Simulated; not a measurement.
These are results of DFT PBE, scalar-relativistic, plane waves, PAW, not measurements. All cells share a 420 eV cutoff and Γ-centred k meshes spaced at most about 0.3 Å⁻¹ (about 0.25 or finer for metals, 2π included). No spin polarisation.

These are static total energies at zero pressure.

Compare these two cells of Sb₃Se, each relaxed at this level.

A. Space group P4/mmm (No. 123), tetragonal, a = 3.710 Å, c = 7.437 Å. Around Sb on a site of symmetry 4mm lie 4 Se at 3.19 Å, 4 Sb at 3.24 Å and 6 Sb at 3.62–3.81 Å; Sb on a site of symmetry 4/mmm has 8 Sb at 3.24 Å, 4 Sb at 3.71 Å and 2 Se at 3.72 Å; around Se lie 8 Sb at 3.19 Å, 4 Se at 3.71 Å and 2 Sb at 3.72 Å.

B. Space group Im-3m (No. 229), cubic, a = 6.120 Å. Around Sb lie 2 Se at 3.06 Å and 4 Sb at 3.06 Å; around Se lie 6 Sb at 3.06 Å.

Task: Which is lower in energy, and by how much?

Result: B is lower, by 184 meV/atom. A has Sb and Se ordered on bcc sites, space group P4/mmm (No. 123), 25.6 Å³/atom and no gap on its mesh; B has space group Im-3m (No. 229), 28.6 Å³/atom and no gap. Counting Sb atoms around Se (those within 1.25 times the shortest such distance or 1.15 times the sum of covalent radii; a plus sign parts nearer from farther groups; the shortest distance is added where it is long for a bond), A has Se 8+2 from 3.2 Å and B has Se 6 from 3.1 Å. The lower one is the more open, so pressure narrows the difference. Both come from invented guesses. Checks on B: no imaginary mode at Γ (other wave vectors untested).

These runs have no spin–orbit coupling, which can matter for Sb. In P4/mmm, Im-3m an odd number of electrons in the primitive cell allows no gap without spin; a larger cell or a magnetic state could open one. Cells relaxed within their symmetry can be saddle points.
